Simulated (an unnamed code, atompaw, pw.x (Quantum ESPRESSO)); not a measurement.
## What a changed setting does to a pw.x run (fcc Ge)

Potential: PAW, atompaw 4.2.0.5, PBE; core [Ar] 3d10, reference 4s2 4p2; waves: 4s (bound): rc 2.35 bohr; 4s channel at 0.5 Ry: rc 1.55 bohr; 4p (bound): rc 2.35 bohr; 4p channel at 0.1 Ry: rc 2.35 bohr; 4d channel at 0.2 Ry: rc 2.35 bohr; local part: troulliermartins scheme with l = 3 at 0 Ry, radius 1.90 bohr; core correction: smooth core density matched at 1.65 bohr; augmentation: sinc compensation charge, radius 2.25 bohr; PAW radius 2.35 bohr; waves and projectors: custom rrkj gramschmidtortho.

The reference run (k-mesh 13³, cutoffs 40/400 Ry, Fermi–Dirac 0.01 Ry, mixing_beta 0.4, conv_thr 1e-9, no spin) gives -0.57 GPa at 19.575 Å³/atom, where all-electron LAPW gives 0.01 GPa. This run, with its own iteration cap, changes ecutrho/ecutwfc to 1, a wrong or extreme entry chosen on purpose.

```
&control
  calculation='scf', prefix='x', pseudo_dir='./', outdir='./tmp', tstress=.true., disk_io='none'
/
&system
  ibrav=0, nat=1, ntyp=1, ecutwfc=40, ecutrho=40, nbnd=9,
  occupations='smearing', smearing='fd', degauss=0.01
/
&electrons
  conv_thr=1e-09, mixing_beta=0.4, electron_maxstep=70
/
ATOMIC_SPECIES
Ge 1.0 Ge.UPF
CELL_PARAMETERS angstrom
  0.00000000 2.13906472 2.13906472
  2.13906472 0.00000000 2.13906472
  2.13906472 2.13906472 0.00000000
ATOMIC_POSITIONS crystal
Ge 0.0000 0.0000 0.0000
K_POINTS automatic
13 13 13 0 0 0
```

```bash
pw.x < Ge.scf.in > Ge.scf.out
```

**Question.** How does the run end?

**Answer.** It stops with "set_cutoff: ecutrho <= ecutwfc?!?".

```
Error in routine set_cutoff (1):
     ecutrho <= ecutwfc?!?
```

The run took about 0.7 s on one core of a shared host (Intel(R) Xeon(R) Platinum 8259CL CPU @ 2.50GHz, 96 threads, 755 GiB, load 52).

The version of Quantum ESPRESSO was 7.5.
